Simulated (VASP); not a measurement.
Input of a VASP 6.6.1 run:

File INCAR:

```
SYSTEM = La2O3
PREC = Accurate
ENCUT = 520
EDIFF = 1E-6
ISMEAR = 0
SIGMA = 0.03
LREAL = .FALSE.
LASPH = .TRUE.
NELM = 120
ALGO = Normal
ISIF = 2
LWAVE = .FALSE.
LCHARG = .FALSE.
LDIPOL = .TRUE.
IDIPOL = 3
DIPOL = 0.5 0.5 0.500
GGA = CA
IBRION = 2
NSW = 90
EDIFFG = -0.01
KPAR = 4
```

KPOINTS

```
Automatic mesh
0
G
  8 8 1
  0 0 0
```

POSCAR

```
La2O3
1.0
    3.8609907100      0.0000000000      0.0000000000
   -1.9304953600      3.3437160600      0.0000000000
    0.0000000000      0.0000000000     30.2821524100
O La
9 6
Direct
    0.3333330000      0.6666670000      0.2311592600
    0.0000000000      0.0000000000      0.3015935500
    0.6666670000      0.3333330000      0.3720278400
    0.3333330000      0.6666670000      0.4295657100
    0.0000000000      0.0000000000      0.5000000000
    0.6666670000      0.3333330000      0.5704342900
    0.3333330000      0.6666670000      0.6279721600
    0.0000000000      0.0000000000      0.6984064500
    0.6666670000      0.3333330000      0.7688407400
    0.6666670000      0.3333330000      0.2529839700
    0.3333330000      0.6666670000      0.3502031300
    0.6666670000      0.3333330000      0.4513904200
    0.3333330000      0.6666670000      0.5486095800
    0.6666670000      0.3333330000      0.6497968700
    0.3333330000      0.6666670000      0.7470160300
```

Potentials or basis: VASP PAW LDA potentials, release 64 (O, La).

Launch:

```console
$ cat potpaw_LDA.64/O/POTCAR potpaw_LDA.64/La/POTCAR > POTCAR
$ mpirun -np 4 vasp_std > vasp.out
```

Problem. What does it give for the band gap on the k mesh?

Solution. 3.90 eV, indirect (least direct gap 3.98 eV).

Problem. What does it give for the energy gained by relaxing?

Solution. 1.6 meV/atom.

Forces in eV/Å, atoms in the order of the input:
```
O    0.000  0.000  0.004
O    0.000  0.000 -0.001
O    0.000  0.000  0.001
O    0.000  0.000  0.000
O    0.000  0.000  0.000
O    0.000  0.000  0.000
O    0.000  0.000 -0.001
O    0.000  0.000  0.001
O    0.000  0.000 -0.004
La   0.000  0.000  0.005
La   0.000  0.000 -0.002
La   0.000  0.000  0.004
La   0.000  0.000 -0.004
La   0.000  0.000  0.002
La   0.000  0.000 -0.005
```

Caveat: spin-orbit coupling is left out, which moves the levels of the heavy elements. Expect the measured gap to be larger: semilocal functionals such as LDA lack the derivative discontinuity.

Cost: the LDA relaxation behind this (15 atoms in its input) took 70 min of wall time on 4 MPI ranks of Intel Xeon 6975P-C (Granite Rapids). The host was shared with other jobs, which can slow a run.
